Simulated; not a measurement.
**Two states of MnO$_{2}$**

```
Mn O
1.0
     4.36899    0.00000    0.00000
     0.00000    4.36899    0.00000
     0.00000    0.00000    2.87196
Mn O
2 4
Direct
  0.00000 0.00000 0.00000
  0.50000 0.50000 0.50000
  0.30400 0.30400 0.00000
  0.69600 0.69600 0.00000
  0.80400 0.19600 0.50000
  0.19600 0.80400 0.50000
```

Single point with r2SCAN, with U_eff = 5.5 eV on Mn d (all-electron-ortho-atomic projectors). Cutoff 500 eV, PAW datasets, 5×5×8 Γ-centred k mesh, fermi-dirac filling (width 0.0193 eV).

State A: Mn1 up, Mn2 up (collinear spin). State B: Mn1 up, Mn2 down (collinear spin).

Task: Which state is lower, and how do they differ?

Result: State A is lower by 8.3 meV an atom at zero smearing. So small a gap isn't resolved on this mesh where a state is a metal.

| state | free energy (meV/atom) | largest moment in a small sphere (μB) | net moment (μB/cell) | gap on mesh (eV) | pressure (GPa) | largest force (eV/Å) |
| --- | --- | --- | --- | --- | --- | --- |
| A | 0.0 | 2.89 | 6.03 | metal | 12.2 | 0.12 |
| B | 8.3 | 2.78 | 0.00 | 0.59 | 9.1 | 0.18 |

Origin: a known structure type with other elements, at an estimated volume, so it need not be a known compound. Caveats: another magnetic order, which this cell may not hold, can open a gap; atoms or cell far from equilibrium; an odd or shifted mesh can miss the band edges, so this level's true gap may be smaller.

Of two timed runs behind this (inputs of 6 atoms), the shorter took 77 s of wall time and the longer 83 s, on one thread (processor not recorded). The program was a development build.
